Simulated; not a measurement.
Crystal: TaP.

```
Ta P
1.0
     0.00000    2.78673    2.78673
     2.78673    0.00000    2.78673
     2.78673    2.78673    0.00000
Ta P
1 1
Direct
  0.00000 0.00000 0.00000
  0.75000 0.75000 0.75000
```

The cell was built by a generator and needn't be a form met in nature.

| Quantity | Value |
| --- | --- |
| Program | unnamed code |
| Task | relaxation of cell and atoms |
| Functional | HSEsol |
| Potentials or basis | built-in PAW |
| Cutoff | 420 eV (not typed: the program's choice for these potentials) |
| k mesh | 4 × 4 × 4 |
| Occupations | fermi-dirac, width 0.05 eV |
| Spin | no spin polarisation |

At the start: volume 21.64 Å³/atom.

Problem. How do energy, volume and symmetry change on relaxing?

Solution. It ends after 5 steps and the volume is 20.83 Å³/atom (-3.8 %); space group F-43m (No. 216, to 0.05 Å).

The path:
| step | energy change (eV) | largest force (eV/Å) | volume (Å³) |
| --- | --- | --- | --- |
| 1 | 0.0000 | 0.0000 | 43.28 |
| 2 | -0.0235 | 0.0000 | 41.21 |
| 3 | -0.0255 | 0.0000 | 41.68 |
| 4 | -0.0255 | 0.0000 | 41.65 |
| 5 | -0.0251 | 0.0000 | 41.65 |

Final structure:
```cif
data_structure
_symmetry_space_group_name_H-M 'P 1'
_symmetry_Int_Tables_number 1
_cell_length_a 3.8910
_cell_length_b 3.8910
_cell_length_c 3.8910
_cell_angle_alpha 60.000
_cell_angle_beta 60.000
_cell_angle_gamma 60.000
_cell_volume 41.65
loop_
_atom_site_label
_atom_site_type_symbol
_atom_site_fract_x
_atom_site_fract_y
_atom_site_fract_z
_atom_site_occupancy
Ta1 Ta 0.00000 0.00000 0.00000 1
P1 P 0.75000 0.75000 0.75000 1
```

Caveat: the k mesh is coarse (spacing up to 0.49 Å⁻¹), so the values aren't converged, least of all with exact exchange; the plane-wave basis is chosen anew once the cell has moved, so the energies of steps on either side of that aren't comparable; the PAW data sets come from PBE, with cores solved anew for the run's functional, which leaves a small shift of forces and pressure.

The HSEsol cell relaxation behind this (2 atoms in its input) took 52 s on one NVIDIA H100 GPU, with 2 threads of AMD EPYC 7R13 (Zen 3). The host was shared, so the time is rough. The program was a development build.
